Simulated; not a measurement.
Two states of LaSi$_{2}$Ni$_{2}$

```
CELL_PARAMETERS angstrom
-0.02080 4.19530 0.02934
4.19052 -0.02080 -0.15762
2.27072 2.05266 -4.79155
ATOMIC_POSITIONS crystal
La 0.99515 0.97128 0.02855
Ni 0.77170 0.25582 0.51863
Ni 0.30857 0.76739 0.48202
Si 0.35237 0.36867 0.32978
Si 0.57773 0.55814 0.75598
```

Method: r2SCAN, with U_eff = 4.39 eV on Ni d (all-electron-ortho-atomic projectors); PAW, plane waves to 500 eV, 5×5×4 Γ-centred mesh, fermi-dirac occupations (width 0.1 eV), atoms fixed.

State A: Ni3 up (collinear spin). State B: no moments (collinear spin).

Q: Compare the two self-consistent states.

A: State B is lower by 26.0 meV an atom at zero smearing; in free energy at this smearing B lies -28.7 meV an atom from A.

```
state  free energy (meV/atom)  largest moment in a small sphere (μB)  net moment (μB/cell)  gap on mesh (eV)  pressure (GPa)  largest force (eV/Å)
    A                    28.7                                   0.79                  0.95             metal             7.6                  3.20
    B                     0.0                                   0.00                  0.00             metal             4.7                  2.77
```

Origin: a cell with some sites substituted, so it need not be a known compound. Caveats: the k mesh is coarse if the cell is a metal; atoms or cell far from equilibrium.

Run times: of two timed runs behind this (inputs of 5 atoms), the shorter needed 3.2 min of wall time and the longer 4.4 min, on one thread (processor not recorded). The program was a development build.
